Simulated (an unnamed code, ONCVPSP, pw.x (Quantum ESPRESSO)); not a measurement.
What a changed setting does to a pw.x run (bcc Mo)

Potential: optimised norm-conserving Vanderbilt (ONCV), ONCVPSP 4.0.1.1 (patched build), PBE; core [Ar] 3d10, reference 4s2 4p6 4d5 5s1; waves: 4s+5s: rc 1.90 bohr, ncon 3, nbas 6, qcut 4.8 1/bohr, 2 projectors; 4p: rc 1.55 bohr, ncon 5, nbas 8, qcut 8.5 1/bohr, 2 projectors, debl 3.5 Ha; 4d: rc 1.80 bohr, ncon 3, nbas 7, qcut 5.9 1/bohr, 3 projectors, debl 2.4 Ha; local part: polynomial inside 1.10 bohr (lpopt 5, dvloc0 6 Ha); core correction: Teter function, fcfact 3.25, rcfact 1.65.

The reference run (k-mesh 15³, cutoffs 80/320 Ry, Fermi–Dirac 0.01 Ry, mixing_beta 0.4, conv_thr 1e-9, no spin) gives -0.45 GPa at 15.802 Å³/atom, where all-electron LAPW gives -0.00 GPa. This run, with its own iteration cap, changes ecutwfc (ecutrho with it) to 5, a wrong or extreme entry chosen on purpose.

```
&control
  calculation='scf', prefix='x', pseudo_dir='./', outdir='./tmp', tstress=.true., disk_io='none'
/
&system
  ibrav=0, nat=1, ntyp=1, ecutwfc=5, ecutrho=20, nbnd=15,
  occupations='smearing', smearing='fd', degauss=0.01
/
&electrons
  conv_thr=1e-09, mixing_beta=0.4, electron_maxstep=70
/
ATOMIC_SPECIES
Mo 1.0 Mo.UPF
CELL_PARAMETERS angstrom
  -1.58082582 1.58082582 1.58082582
  1.58082582 -1.58082582 1.58082582
  1.58082582 1.58082582 -1.58082582
ATOMIC_POSITIONS crystal
Mo 0.0000 0.0000 0.0000
K_POINTS automatic
15 15 15 0 0 0
```

```bash
pw.x < Mo.scf.in > Mo.scf.out
```

Task: How does the run end?

Result: It stops with "memory_report: more bands than PWs!".

```
Message from routine setup:
     using ibrav=0 with symmetry is DISCOURAGED, use correct ibrav instead
     lattice parameter (alat)  =       5.1742  a.u.
     unit-cell volume          =     106.6372 (a.u.)^3
     number of electrons       =        14.00
     number of Kohn-Sham states=           15
     kinetic-energy cutoff     =       5.0000  Ry
     charge density cutoff     =      20.0000  Ry
     scf convergence threshold =      1.0E-09
     Exchange-correlation= PBE
     number of k points=   120  Fermi-Dirac smearing, width (Ry)=  0.0100
     Error in routine memory_report (1):
     more bands than PWs!
```

One of the runs behind this, made with ONCVPSP, needed 4.2 s of wall time on one thread of Arm Neoverse V2. Command: `oncvpsp.x < Mo.dat > Mo.out`. The host was shared, so the time is rough. The version of Quantum ESPRESSO was 7.5.
